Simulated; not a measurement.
## Equation of state of rubidium, simple cubic

Theory: DFT, BLYP, plane waves (420 eV) with PAW, scalar-relativistic. (PAW data from PBE, frozen cores regenerated.)

The cell is scaled uniformly from the relaxed one, with fractional coordinates and shape fixed. Energies are extrapolated to zero smearing, pressures are those at the given smearing. Magnetic state: spin not included.

```tsv
V (Å³/atom)	E − E₀ (meV/atom)	P (GPa)
96.390	8.9	0.26
100.771	3.6	0.16
105.153	0.8	0.08
109.534	0.0	0.01
113.915	0.9	-0.04
118.297	3.1	-0.09
122.678	6.4	-0.12
```

Q: Fit a third-order Birch-Murnaghan equation.

A: V₀ = 109.26 Å³/atom, B₀ = 1.5 GPa, B₀′ = 4.2.

Time and hardware: 7 timed runs behind this (BLYP equation of state) took 0.66 to 1.2 s of wall time each (median 0.81 s), on 2 threads of Intel Xeon Platinum 8559C (Emerald Rapids). Shared hosts; development build.
